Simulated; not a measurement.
**Relaxing SbAs in the WC type**

First guess:

```yaml
crystal:
  lattice:
    - [3.54643, 0.00000, 0.00000]
    - [-1.77322, 3.07130, 0.00000]
    - [0.00000, 0.00000, 3.47550]
  atoms:
    - { symbol: Sb, position: [0.00000, 0.00000, 0.00000] }
    - { symbol: As, position: [0.33333, 0.66667, 0.50000] }
```

Computed with an electronic-structure code, DFT, PBE, PAW with the program's default frozen-core files, scalar-relativistic.

Cell and atoms relax within the symmetry of the start on a 13×13×12 k mesh with 0.03 eV Fermi–Dirac smearing.

The start is built from a prototype, known or not as a phase of this compound; the cutoff is 420 eV.

No spin–orbit coupling, which matters for the heavy atoms here.

What is the pressure of the first guess?

33.8 GPa.

What does it relax to?

a = 3.910 Å, b = 3.910 Å, c = 3.799 Å, α = 90.00°, β = 90.00°, γ = 120.00° (conventional cell), 25.15 Å³ per atom:
```cif
data_structure
_symmetry_space_group_name_H-M 'P-6m2'
_symmetry_Int_Tables_number 187
_cell_length_a 3.9099
_cell_length_b 3.9099
_cell_length_c 3.7993
_cell_angle_alpha 90.000
_cell_angle_beta 90.000
_cell_angle_gamma 120.000
_cell_volume 50.30
loop_
_atom_site_label
_atom_site_type_symbol
_atom_site_symmetry_multiplicity
_atom_site_Wyckoff_symbol
_atom_site_fract_x
_atom_site_fract_y
_atom_site_fract_z
_atom_site_occupancy
Sb1 Sb 1 a 0.00000 0.00000 0.00000 1
As1 As 1 d 0.33333 0.66667 0.50000 1
```

How much energy does the relaxation release?

506 meV/atom.

The run behind this (2 atoms in its input) took 2.6 min (wall time) on one thread of Arm Neoverse N1. Launch command: `dft run input.yaml --threads 1 --pin off --max-ram 2048MiB --backend cpu --events-out ev --progress --plain --runs-dir out`. The host was shared, so the time is rough. The program was a development build.
